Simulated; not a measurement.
## Is this Gd3InC structure a true minimum?

It was reached by relaxing an invented guess, and it needn't be the stable form of this composition.

Level of theory: DFT PBE, scalar-relativistic, plane waves, PAW. Settings: cutoff 420 eV, Γ-centred mesh 8×8×8 on the computed 5-atom cell, Gaussian smearing of 0.10 eV; collinear spin from starting moments 7.6 7.6 7.6 0.0 -0.2 μB.

The cell below (5 atoms, space group Pm-3m (No. 221)) is relaxed within its symmetry.

```
Gd In C
1.0
     4.97941    0.00000    0.00000
     0.00000    4.97941    0.00000
     0.00000    0.00000    4.97941
Gd In C
3 1 1
Cartesian
  0.0000 2.4897 2.4897
  2.4897 2.4897 0.0000
  2.4897 0.0000 2.4897
  0.0000 0.0000 0.0000
  2.4897 2.4897 2.4897
```

For the test a repeat of it with 10 atoms (edges 4.98, 4.98, 9.96 Å) was strained at random (σ = 1.5 % a component), the atoms were moved at random (σ = 0.10 Å), and all was relaxed again on a coarse 4×4×2 mesh (in the run’s order of axes) with 0.20 eV smearing, with no symmetry imposed.

The 4f shell of Gd is treated without a Hubbard U, which places its levels poorly. Another magnetic order may lie lower.

Problem. What happens?

Solution. It returns, within 1 meV/atom of the unmoved cell on that mesh and with the same symmetry when read at 0.1 Å. So it is stable against the distortions that fit this cell and that this random move excites. Modes that don't fit the cell aren't tested.

Wall time of the runs, where recorded: PBE single point (10 atoms), 25 s; PBE cell relaxation (2 runs, 5 to 10 atoms), 29 s to 4 min each. They ran on 4 threads of Intel Xeon Platinum 8375C (Ice Lake). Launch command: `dft run input.yaml --threads 4 --pin off --max-ram 8192MiB --backend cpu --events-out ev --progress --plain --runs-dir out`. This isn't a like-for-like benchmark. The hosts were shared, and the program was a development build.
